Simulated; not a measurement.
**TePd: band structure with LDA+U**

Crystal: TePd.

```
Pd Te
1.0
     0.00000    3.31060    3.31060
     3.31060    0.00000    3.31060
     3.31060    3.31060    0.00000
Pd Te
1 1
Direct
  0.00000 0.00000 0.00000
  0.25000 0.25000 0.25000
```

Measurements of this composition are mostly on another form, of space group No. 194.

```yaml
Program: an electronic-structure code
Task: band structure
Functional: LDA
Potentials_or_basis: built-in PAW
Cutoff: "420 eV (not typed: the program's choice for these potentials)"
k_mesh: 7 × 7 × 7
Occupations: fermi-dirac, width 0.05 eV
Spin: no spin polarisation
Hubbard_terms: Pd d U = 6 eV
Path: "[[\"G\", \"X\", \"W\", \"K\", \"G\", \"L\", \"U\", \"W\", \"L\", \"K\"], [\"U\", \"X\"]]"
Points_for_each_segment_of_the_path: 14
Hubbard_projectors: ortho-atomic (the default)
Double_counting: fll (the default)
```

* Pressure: -12.1 GPa
* Band gap on the k mesh: none (metal or under the smearing width)

Levels at the corners of the path, in eV from the Fermi level:
```csv
point,band 15,band 16,band 17,band 18,band 19,band 20,band 21,band 22
Γ,-3.20,1.38,1.38,1.38,2.44,6.54,6.54,6.54
X,-2.74,-1.88,-0.68,-0.68,4.50,4.91,9.23,10.48
W,-2.38,-2.17,-1.12,-0.60,5.99,6.15,7.16,7.67
K,-2.47,-2.24,-1.07,-0.27,4.90,6.05,8.35,8.86
Γ,-3.20,1.38,1.38,1.38,2.44,6.54,6.54,6.54
L,-2.92,-2.56,0.53,0.53,3.75,7.09,7.09,8.00
U,-2.47,-2.24,-1.07,-0.27,4.90,6.05,8.35,8.86
W,-2.38,-2.17,-1.12,-0.60,5.99,6.15,7.16,7.67
L,-2.92,-2.56,0.53,0.53,3.75,7.09,7.09,8.00
K,-2.47,-2.24,-1.07,-0.27,4.90,6.05,8.35,8.86
U,-2.47,-2.24,-1.07,-0.27,4.90,6.05,8.35,8.86
X,-2.74,-1.88,-0.68,-0.68,4.50,4.91,9.23,10.48
```

Eigenvalues of the final occupation matrices:
```tsv
site	spin	trace	eigenvalues
site 1	1	4.77	0.93 0.93 0.93 0.98 0.98
```

Run time: 8.2 s on 2 threads of Arm Neoverse V1, with other jobs on the host, peak memory 0.44 GiB.

Caveat: spin-orbit coupling is left out, which moves the levels of the heavy elements; U without spin polarisation on a metal has little footing; the PAW data sets come from PBE, with cores solved anew for the run's functional, which leaves a small shift of forces and pressure; the U is typed as a test and isn't derived for this compound.
